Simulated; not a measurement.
An input:

```yaml
crystal:
  lattice:
    - [3.179264666, 0.0, 0.0]
    - [-1.589632333, 2.7533239661, 0.0]
    - [0.0, 0.0, 5.1568903903]
  atoms:
    - { symbol: Mg, position: [0.3333333333, 0.6666666667, 0.25] }
    - { symbol: Mg, position: [0.6666666667, 0.3333333333, 0.75] }
hamiltonian:
  xc: r2scan
  pseudopotentials:
    kind: paw
    paw:
      Mg: "pseudopotentials/Mg.paw"
basis:
  ecutwfc: 500
  fft_grid_basis: typed
kpoints:
  mp_grid: { grid: [19, 19, 10], shift: [0, 0, 0] }
magnetization:
  spin_polarized: false
scf:
  occupations: { method: fermi_dirac, width: 0.1 }
```

Output

```
Engine: dft, x86_64-unknown-linux-gnu
Pseudopotentials: kind: paw
Pseudopotential: Mg, paw, valence charge 10, recommended cutoff 500 eV (meta_gga) 
Functional definition: r2SCAN
  parameter k0 = 0.174
  parameter k1 = 0.065
  parameter a1 = 4.9479
  exchange = r2scan_x(k0 = k0, k1 = k1, a1 = a1)
  correlation = r2scan_c
Crystal: 2 atoms, lattice volume = 45.141 Å³
Basis set: ecut = 500 eV, 1105 PW (Γ), exchange–correlation on 96×96×160 points (64 copies of the dense FFT grid, shifted against one another)
Bands: 14, of which v1, the nominal top of the filled ones, is band 10 counted from 1 (9 counted from 0)
Symmetry: 24 space group operations
Space group: P63/mmc (ITA 194), of the structure as read, at distance tolerance 3.6e-5 Å
k-points: 240 of 3610
Non-local potential: Mg, projectors of the file, l = 0: 3, l = 1: 2, l = 2: 1
PAW form: soft (Blöchl's): semilocal exchange-correlation on the pseudo side does not see the compensation charge
PAW frozen core: Mg, regenerated for the run's functional (the file was generated under x = pbe(κ = 0.804, μ = 0.2195149727645171), c = pbe(β = 0.06672455060314922))
PAW one-centre angular grid: Mg, 302 points (default); XC on 224 Gauss nodes
Initial density: superposition of atomic densities (neutral atoms: chi_scale 0, normalization atom), corrected by the library's trained network
Initial wavefunctions: pseudopotential atomic-orbital guess
Functional: x = r2scan, c = r2scan; τ floored in thin density (d = 2e-4 eV/Å³)
SCF iter   1: F=—  HF=-3852.814151 eV  |F-HF|=—  |Δ(HF+E_count)|=         —  Δρ=7.47e-3  dr2=8.09e-3  dr2_τ=6.51e-4  ethr=1.77e-3  ⟨swp⟩=5.0  Hψ=18120  notcnv=0
SCF iter   2: F=—  HF=-3852.821924 eV  |F-HF|=—  |Δ(HF+E_count)|=   7.77e-3  Δρ=3.11e-3  dr2=1.97e-3  dr2_τ=5.68e-5  ethr=4.05e-5  ⟨swp⟩=2.0  Hψ=8640  notcnv=0
SCF iter   3: F=—  HF=-3852.822496 eV  |F-HF|=—  |Δ(HF+E_count)|=   5.72e-4  Δρ=6.54e-4  dr2=1.24e-4  dr2_τ=4.05e-6  ethr=9.86e-6  ⟨swp⟩=2.5  Hψ=5578  notcnv=0
SCF iter   4: F=—  HF=-3852.822570 eV  |F-HF|=—  |Δ(HF+E_count)|=   7.44e-5  Δρ=4.62e-5  dr2=8.02e-7  dr2_τ=2.87e-8  ethr=6.22e-7  ⟨swp⟩=1.9  Hψ=3963  notcnv=0
SCF iter   5: F=—  HF=-3852.822572 eV  |F-HF|=—  |Δ(HF+E_count)|=   1.67e-6  Δρ=5.60e-6  dr2=1.05e-8  dr2_τ=5.19e-10  ethr=4.01e-9  ⟨swp⟩=2.9  Hψ=5841  notcnv=0
SCF iter   6: F=-3852.822572 eV  HF=-3852.822572 eV  |F-HF|=4.09e-12  |Δ(HF+E_count)|=   1.12e-8  Δρ=3.94e-7  dr2=9.11e-11  dr2_τ=3.13e-12  ethr=5.27e-11  ⟨swp⟩=1.0  Hψ=9691  notcnv=0
SCF 1 converged in 6 iterations: F = -3852.822572 eV  dr2 = 9.11e-11
SCF converged after 6 iterations
Free energy (F): -3852.822572 eV
Harris-Foulkes:  -3852.822572 eV  (|F-HF|=4.09e-12)
Internal energy: -3852.795995 eV  (E = F + TS)
E sigma→0 (E₀):  -3852.809284 eV
Entropy (-TS):   -0.026576 eV (-13.288 meV/atom)
Fermi energy:    5.809354 eV
--- Per-component energies (eV) ---
  E_band       = -740.377984
  E_kinetic    = 148.795048
  E_local      = -3230.116395  (includes V_loc(G=0)·N_el)
  E_nonlocal   = 191.745606
  E_hartree    = 1153.780276
  E_xc         = -52.857517
  E_vxc        = -76.734463  (∫ρ·V_xc dr)
  E_paw        = -592.491540  (= ΣΔE_a)
  E_vpaw       = -86.631262  (= ΣTr[D̂ρ^β])
  E_aug_tail   = -0.000003  (compensation charges beyond the density's cutoff)
  E_vtau       = 5.002824  (kinetic-family band-sum trace: ∫τ·v_τ [+ j·A + Jᵃ·Aᵃ] dr)
  E_ewald      = -1471.599054
  E_core_change = -0.052416  (= ΣΔE_core)
  E_smearing   = -0.026576  (= −TS)
  E_closure    = 0.000000  (closes the sum)
  Σ components = -3852.822572   (vs F -3852.822572, Δ=0.00e0)
```

Time and hardware: the run behind this (2 atoms in its input) took 13 s on one thread (processor not recorded). The program was a development build.
